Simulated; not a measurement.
Input of a run:

The input input.yaml:

```yaml
crystal:
  lattice:
    - [0.0, 2.32725273, 2.32725273]
    - [2.32725273, 0.0, 2.32725273]
    - [2.32725273, 2.32725273, 0.0]
  atoms:
    - { symbol: Cu, position: [0.0, 0.0, 0.0] }
    - { symbol: O, position: [0.25, 0.25, 0.25] }
hamiltonian:
  xc: pbe
  pseudopotentials: { kind: paw }
kpoints:
  mp_grid: { grid: [13, 13, 13] }
scf:
  occupations: { method: fermi_dirac, width: 0.05 }
output:
  forces: true
  stress: true
  eigenvalues: true
```

Potentials or basis: built-in PAW.

The run is started by

```sh
$ dft run input.yaml --threads 2 --pin off --max-ram 5632MiB --backend cpu --events-out ev --progress --plain --runs-dir out
```

Q: Predict the band gap on the k mesh.

A: None (metal or under the smearing width).

Q: Estimate the pressure.

A: -9.6 GPa.

Caveat: the pressure holds a Pulay correction of +0.6 GPa for the finite cutoff; an odd number of electrons without spin polarisation forces a metal; a magnetic or distorted state may lie lower; the run has no spin polarisation; semilocal functionals often make such compounds metallic where correlation or magnetic order opens a gap, which also shifts bond lengths. With open d or f shells a metallic result of PBE can be an artefact of self-interaction; +U or a hybrid may open a gap.

Time and hardware: the PBE single point behind this (2 atoms in its input) needed 2 s of wall time on 2 threads of Arm Neoverse V1, with a peak memory of 0.29 GiB. The host was shared, and the program was a development build.
